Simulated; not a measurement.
All numbers below come from DFT PBE, scalar-relativistic, plane waves, PAW. Settings: cutoff 420 eV, Γ-centred meshes spaced at most about 0.3 Å⁻¹ (2π included), Gaussian smearing. No spin polarisation in the final relaxations.

All energies are static (0 K, no zero-point motion).

Two relaxed structures of Al₂InN₃:

A.

```xyz
6
Lattice="3.2545 0.0000 0.0000 -1.6272 2.8184 0.0000 0.0000 0.0000 8.0833" Properties=species:S:1:pos:R:3 pbc="T T T"
Al    0.0000    0.0000    0.0839
Al    1.6272    0.9395    2.5885
In    0.0000    1.8790    5.3643
N     0.0000    0.0000    6.2973
N     0.0000    1.8790    3.1672
N     1.6272    0.9395    0.6862
```

B.

```xyz
12
Lattice="5.6653 0.0000 0.0000 -2.8326 4.9063 0.0000 0.0000 0.0000 5.3086" Properties=species:S:1:pos:R:3 pbc="T T T"
Al    0.0000    0.0000    5.2871
Al    1.9118    3.3114    2.6572
Al    1.8416    0.0000    2.6572
Al   -0.9208    1.5949    2.6572
In    0.0000    3.2708    5.3022
In    2.8326    1.6354    5.3022
N     0.0000    3.2708    2.1848
N     0.0000    0.0000    1.9295
N     2.8326    1.6354    2.1848
N     1.9790    3.4276    4.5445
N     1.7074    0.0000    4.5445
N    -0.8537    1.4786    4.5445
```

Problem. Which would you expect to be lower, and how large is the difference?

Solution. B is lower, by 54 meV/atom. A has Al and In ordered on zinc blende sites, space group P3m1 (No. 156), 12.4 Å³/atom and a gap of 1.10 eV on its mesh; B has Al and In ordered on wurtzite sites, space group P31m (No. 157), 12.3 Å³/atom and a gap of 1.85 eV. Counting N atoms around Al and In (those within 1.25 times the shortest such distance or 1.15 times the sum of covalent radii), A and B both have Al 4, In 4. Both come from invented guesses.

Kohn–Sham gaps at this level usually fall short of measured ones. Cells relaxed within their symmetry can be saddle points.

Time and hardware: of two of the runs behind this (PBE cell relaxation; inputs of 6 to 12 atoms), the shorter needed 1.7 min of wall time and the longer 3.1 min, on one thread of Intel Xeon at 2.5 GHz (Skylake/Cascade Lake). Launch command: `dft run input.yaml --threads 1 --pin off --max-ram 2560MiB --backend cpu --events-out ev --progress --plain --runs-dir out`. The hosts were shared with other jobs. The program was a development build.
